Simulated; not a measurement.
**CaCrO$_{4}$: reading a single point**

```
CELL_PARAMETERS angstrom
0.00000 5.09314 0.00000
5.09314 0.00000 0.00000
2.54657 2.54657 -5.57154
ATOMIC_POSITIONS crystal
Ca 0.87500 0.62500 0.75000
Ca 0.12500 0.37500 0.25000
Cr 0.37500 0.12500 0.75000
Cr 0.62500 0.87500 0.25000
O 0.70276 0.35746 0.58120
O 0.85746 0.71604 0.08120
O 0.21604 0.06134 0.58120
O 0.56134 0.20276 0.08120
O 0.29724 0.64254 0.41880
O 0.14254 0.28396 0.91880
O 0.78396 0.93866 0.41880
O 0.43866 0.79724 0.91880
```

Method: r2SCAN, no spin polarisation; PAW, plane waves to 500 eV, 6×6×6 Γ-centred mesh, fermi-dirac occupations (width 0.1 eV), atoms fixed.

Problem. Is there a gap, and of what kind?

Solution. The gap is 1.73 eV, direct at the points sampled.

Problem. Is the cell too large or too small?

Solution. The pressure is -10.5 GPa (compression positive), so with the atoms held at these fractions the cell would first shrink; the forces are large, so a full relaxation may end otherwise. The principal stresses -12.2, -12.2, -7.1 GPa differ, so its shape would change too.

Problem. Where is the largest force?

Solution. The largest is on O6 (and as large on other atoms): 3.09 eV/Å, components (2.15, -1.43, -1.71). It makes 2° with the line to a nearest neighbour, Cr4 at 1.73 Å, pointing towards it.

Problem. What is the formation energy?

Solution. -2.40 eV an atom against the elements' usual phases (free molecules for gases, crystals otherwise, with no correction for O₂ or N₂), so it is bound against them; other compounds may still compete. Relaxing would lower it.

Problem. Which element gives electrons and which takes them?

Solution. Bader charges in e: Ca +1.65, Cr +2.19, O -0.96. In the mean Cr gives up most and O takes most.

Origin: a known structure type with other elements, at an estimated volume, so it need not be a known compound. Caveats: no spin polarisation, so a magnetic state may lie lower; atoms or cell far from equilibrium.

Cost: the run behind this (12 atoms in its input) took 3.8 min on one thread (processor not recorded). The program was a development build.
